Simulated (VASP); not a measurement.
Crystal: Ga2PN.

```xyz
8
Lattice="3.2667 0.0000 0.0000 -1.6334 2.8291 0.0000 0.0000 0.0000 12.4528" Properties=species:S:1:pos:R:3 pbc="T T T"
Ga    0.0000    1.8860    1.5851
Ga    0.0000    1.8860    4.6413
Ga    1.6334    0.9430    7.8115
Ga    1.6334    0.9430   10.8677
P     0.0000    0.0000    3.1132
P     0.0000    0.0000    9.3396
N     0.0000    0.0000    0.0000
N     0.0000    0.0000    6.2264
```

The cell was built by a generator and needn't be a form met in nature.

| Item | Value |
| --- | --- |
| Program | VASP 6.6.1 |
| Task | relaxation of cell and atoms |
| Functional | PBE |
| Potentials or basis | VASP PAW PBE potentials, release 64 (Ga_d, P, N) |
| Cutoff | 520 eV |
| k mesh | 5 × 5 × 2 |
| Occupations | gaussian, width 0.15 eV |
| Spin | no spin polarisation |

At the start: pressure 0.0 GPa; volume 14.39 Å³/atom.

Question: How do energy, volume and symmetry change on relaxing?

Answer: Over 18 steps the energy falls by 366.3 meV/atom and the volume is 13.70 Å³/atom (-4.8 %); space group P6_3/mmc (No. 194, to 0.05 Å).

Step by step:
| step | energy change (eV) | largest force (eV/Å) | pressure (GPa) | volume (Å³) |
| --- | --- | --- | --- | --- |
| 1 | 0.0000 | 3.5298 | 0.04 | 115.09 |
| 2 | -1.9586 | 1.9207 | -4.62 | 115.09 |
| 3 | -2.3218 | 0.4312 | -4.83 | 115.05 |
| 4 | -2.7815 | 0.5617 | 1.84 | 107.07 |
| 5 | -2.7815 | 0.4949 | 1.84 | 107.12 |
| 6 | -2.8885 | 0.3242 | -1.08 | 108.76 |
| 7 | -2.8890 | 0.2116 | -0.99 | 108.65 |
| 8 | -2.9093 | 0.2280 | 0.41 | 107.46 |
| 9 | -2.9169 | 0.2259 | 0.95 | 106.78 |
| 10 | -2.9134 | 0.0908 | 2.43 | 105.42 |
| 11 | -2.9194 | 0.2569 | 1.30 | 106.34 |
| 12 | -2.9188 | 0.1611 | 2.44 | 105.92 |
| 13 | -2.9196 | 0.2363 | 1.22 | 106.20 |
| 14 | -2.9279 | 0.0422 | 1.73 | 106.45 |
| 15 | -2.9281 | 0.0383 | 1.38 | 106.47 |
| 16 | -2.9280 | 0.0245 | 1.37 | 106.50 |
| 17 | -2.9351 | 0.0340 | 0.81 | 107.63 |
| 18 | -2.9302 | 0.0402 | -0.38 | 109.58 |

Final structure:
```xyz
8
Lattice="3.1273 0.0000 0.0000 -1.5637 2.7083 0.0000 0.0000 0.0000 12.9380" Properties=species:S:1:pos:R:3 pbc="T T T"
Ga    0.0000    1.8056    1.2664
Ga    0.0000    1.8056    5.2026
Ga    1.5637    0.9028    7.7353
Ga    1.5637    0.9028   11.6716
P     0.0000    0.0000    3.2345
P     0.0000    0.0000    9.7035
N    -1.5637    2.7083    0.0000
N    -1.5637    2.7083    6.4690
```

Caveat: the k mesh is coarse (spacing up to 0.44 Å⁻¹), so the values aren't converged.

Run time: the PBE cell relaxation behind this (8 atoms in its input) took 2.1 min of wall time on 2 MPI ranks of Intel Xeon Platinum 8375C (Ice Lake). Launch command: `mpirun -np 2 vasp_std > vasp.out`. The host was shared with other jobs, which can slow a run.
